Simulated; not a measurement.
# KZnF3: the cell at several levels of theory

Cell and atoms of KZnF3 built on the database structure prototype are relaxed in turn with PBE, r2SCAN, PBEsol and LDA.

The runs shown are made with an electronic-structure code. PAW datasets, plane waves, zero pressure. Spin-unpolarised throughout; all numbers are computed.

### 1 The system as given

The symmetry is Pm-3m (No. 221, cubic); a = 4.047 Å in the conventional setting, 13.26 Å³ an atom. Near K stand 12 F at 2.86 Å; near Zn stand 6 F at 2.02 Å; near F stand 2 Zn at 2.02 Å and 4 K at 2.86 Å.

Structure file:

Space group Pm-3m (No. 221). a = 4.047 Å, b = 4.047 Å, c = 4.047 Å, α = 90.00°, β = 90.00°, γ = 90.00°
| atom | site | symmetry | x | y | z |
| --- | --- | --- | --- | --- | --- |
| K | 1a | m-3m | 0.0000 | 0.0000 | 0.0000 |
| Zn | 1b | m-3m | 0.5000 | 0.5000 | 0.5000 |
| F | 3c | 4/mm.m | 0.0000 | 0.5000 | 0.5000 |

### 2 Relaxation with PBE

Input file input.yaml:

```yaml
crystal:
  lattice:
    - [4.04741679, 0.0, 0.0]
    - [0.0, 4.04741679, 0.0]
    - [0.0, 0.0, 4.04741679]
  atoms:
    - { symbol: K, position: [0.0, 0.0, 0.0] }
    - { symbol: Zn, position: [0.5, 0.5, 0.5] }
    - { symbol: F, position: [0.0, 0.5, 0.5] }
    - { symbol: F, position: [0.5, 0.0, 0.5] }
    - { symbol: F, position: [0.5, 0.5, 0.0] }
kpoints:
  mp_grid: { grid: [6, 6, 6] }
hamiltonian:
  xc: pbe
scf:
  occupations: { method: fermi_dirac, width: 0.02 }
relax:
  f_tol: 0.005
  cell: {}
output:
  write_density: true
  write_potential: true
  elf: true
  volumetric_format: npy
```

Started as:

```sh
$ dft run input.yaml --threads 2 --pin off --max-ram 20275MiB --backend cpu --events-out ev --progress --plain --runs-dir out
```

After this run come: r2SCAN: cell and atoms; Relaxation with PBEsol; LDA: cell and atoms.

**Question.** What will these runs give? Wanted: for each run, a; volume; space group; SCF geometries.

As calculated:

| level | a (Å) | volume (Å³/atom) | space group | SCF geometries |
| --- | --- | --- | --- | --- |
| PBE | 4.128 | 14.064 | Pm-3m | 9 |
| r2SCAN | 4.046 | 13.248 | Pm-3m | 5 |
| PBEsol | 4.053 | 13.312 | Pm-3m | 7 |
| LDA | 3.974 | 12.548 | Pm-3m | 7 |

In words: From the start to the first minimum the volume moved by +6.1 %. LDA gives the smallest cell and PBE the largest; they differ by 12.1 % in volume, a mean of 3.9 % in length. A measured a is 4.055 Å (a printed reference work, monograph); the misses are PBE +1.8 %, r2SCAN -0.2 %, PBEsol -0.1 %, LDA -2.0 %. The calculation is for a static lattice, without the thermal expansion and zero-point motion that a measured cell holds.

**Sources of the measured values.**

From a printed reference work, monograph, for a bulk crystal of KZnF3: lattice constant a 4.055 Å.

Wall time of the runs with 5 atoms in the input: PBEsol relaxation, 5.4 s; LDA relaxation, 5.6 s; PBE relaxation, 7.2 s; r2SCAN relaxation, 9.9 s. They ran on 2 threads of AMD EPYC 7R13 (Zen 3). Each time covers all that its run computed. The hosts were shared, and the program was a development build.
